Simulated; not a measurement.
RbGeBr3 in the cubic perovskite structure, relaxed with r2SCAN. It is cubic, Pm-3m (No. 221); conventional cell a = 5.518 Å, 33.60 Å³ an atom. Around Rb lie 12 Br at 3.90 Å; around Ge lie 6 Br at 2.76 Å; around Br lie 2 Ge at 2.76 Å and 4 Rb at 3.90 Å.

The axes x, y and z are those of this cell:
```
CELL_PARAMETERS angstrom
5.51775 0.00000 0.00000
0.00000 5.51775 0.00000
0.00000 0.00000 5.51775
ATOMIC_POSITIONS crystal
Rb 0.00000 0.00000 0.00000
Ge 0.50000 0.50000 0.50000
Br 0.50000 0.50000 0.00000
Br 0.50000 0.00000 0.50000
Br 0.00000 0.50000 0.50000
```

Unstrained: The PBE gap is direct at R: 0.535 eV. With r2SCAN the gap is 0.647 eV and direct, at R. The HSE06 gap is direct at R: 0.989 eV. Meshes: PBE 6×6×6, r2SCAN 6×6×6, HSE06 4×4×4. Strains are changes of length per length. After each strain the atoms were relaxed again with r2SCAN within the symmetry that the strain leaves, so tilts or polar shifts that break it weren't tested; points keep the names that they have in the unstrained zone. These are computed values for a spin-unpolarised cell that may be hypothetical; none is a measurement.

Question: Apply isotropic +1.5 % on every length. How far does the gap move, against the unstrained cell?

Answer: PBE: the gap goes from 0.535 to 0.742 eV (+0.207 eV). r2SCAN: the gap goes from 0.647 to 0.868 eV (+0.221 eV). HSE06: the gap goes from 0.989 to 1.225 eV (+0.236 eV). The r2SCAN energy rises by 7.0 meV an atom.

Question: Apply isotropic +2.5 % on every length. How far does the gap move, against the unstrained cell?

Answer: PBE: the gap goes from 0.535 to 0.866 eV (+0.331 eV). r2SCAN: the gap goes from 0.647 to 1.002 eV (+0.355 eV). HSE06: the gap goes from 0.989 to 1.368 eV (+0.379 eV). The r2SCAN energy rises by 16.8 meV an atom.

Question: Apply epitaxial -2.0 % in the xy plane, free normal strain +0.76 %. How far does the gap move, against the unstrained cell?

Answer: PBE: the gap goes from 0.535 to 0.219 eV (-0.316 eV). r2SCAN: the gap goes from 0.647 to 0.312 eV (-0.335 eV). HSE06: the gap goes from 0.989 to 0.645 eV (-0.344 eV). The r2SCAN energy rises by 4.1 meV an atom.

Question: Apply uniaxial -3.0 % along x, other directions held. How far does the gap move, against the unstrained cell?

Answer: PBE: the gap goes from 0.535 to 0.288 eV (-0.247 eV). r2SCAN: the gap goes from 0.647 to 0.385 eV (-0.262 eV). HSE06: the gap goes from 0.989 to 0.717 eV (-0.272 eV). The r2SCAN energy rises by 4.5 meV an atom.

The runs are scalar-relativistic, without spin-orbit coupling.

The meshes of the hybrids are coarse, so their gaps aren't converged to the digits shown.

Wall time of the runs with 5 atoms in the input: PBE single point (5 runs), 3.2 to 6.4 s each; r2SCAN single point (5 runs), 8.5 to 14 s each; HSE06 single point (5 runs), 86 s to 1.8 min each. They ran on 2 threads of Arm Neoverse V2. Launch command: `dft run input.yaml --threads 2 --pin off --max-ram 2211MiB --backend cpu --events-out ev --progress --plain --runs-dir out`. Each time covers all that its run computed. The hosts were shared, so the times are rough. The program was a development build.
